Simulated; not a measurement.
Bands of LiCl

```
Li Cl
1.0
     0.00000    2.57485    2.57485
     2.57485    0.00000    2.57485
     2.57485    2.57485    0.00000
Li Cl
1 1
Direct
  0.00000 0.00000 0.00000
  0.50000 0.50000 0.50000
```

Atoms are numbered in the order listed.

The cell was built from the rocksalt type and relaxed in the same program, and has space group Fm-3m; it needn't be a known or the stable phase.

Level of theory: DFT, r2SCAN, all-electron LAPW, scalar-relativistic.

Numerical set-up: a Γ-centred 14×14×14 k mesh, Fermi–Dirac smearing of 0.05 eV, basis error target 0.25 meV/atom, no spin polarisation.

Points in fractions of the reciprocal vectors of this cell: Γ (0, 0, 0), X (0.5, 0, 0.5), U (0.625, 0.25, 0.625), K (0.375, 0.375, 0.75), L (0.5, 0.5, 0.5), W (0.5, 0.25, 0.75). The path joins them by straight lines in the order Γ–X–U–K–Γ–L–W–X; legs that retrace an earlier one aren't tabulated. Energies are in eV from the top of the valence band.

Q: Is there a gap, and where are the band edges?

A: 7.15 eV, direct at Γ.

Q: List the levels between -20 and 10 eV at the symmetry points.

A: 
Γ: -13.95, 0.00 (×3), 7.15
X: -13.14, -2.87, -1.10 (×2), 8.58, 8.89
U: -13.16, -2.46, -1.77, -0.83, 8.79
K: -13.16, -2.46, -1.77, -0.83, 8.79
L: -13.38, -2.81, -0.27 (×2), 7.52
W: -13.14, -2.10 (×2), -1.06

Kohn–Sham gaps of semilocal functionals usually fall short of measured ones.

The run behind this (2 atoms in its input) took 12 s (wall time) on one thread of AMD EPYC 7R43 (Zen 3), with a peak memory of 0.38 GiB. The command was `dft run input.yaml --threads 1 --pin off --max-ram 2048MiB --backend cpu --events-out ev --progress --plain --runs-dir out`. The host was shared, so the time is rough. The program was a development build.
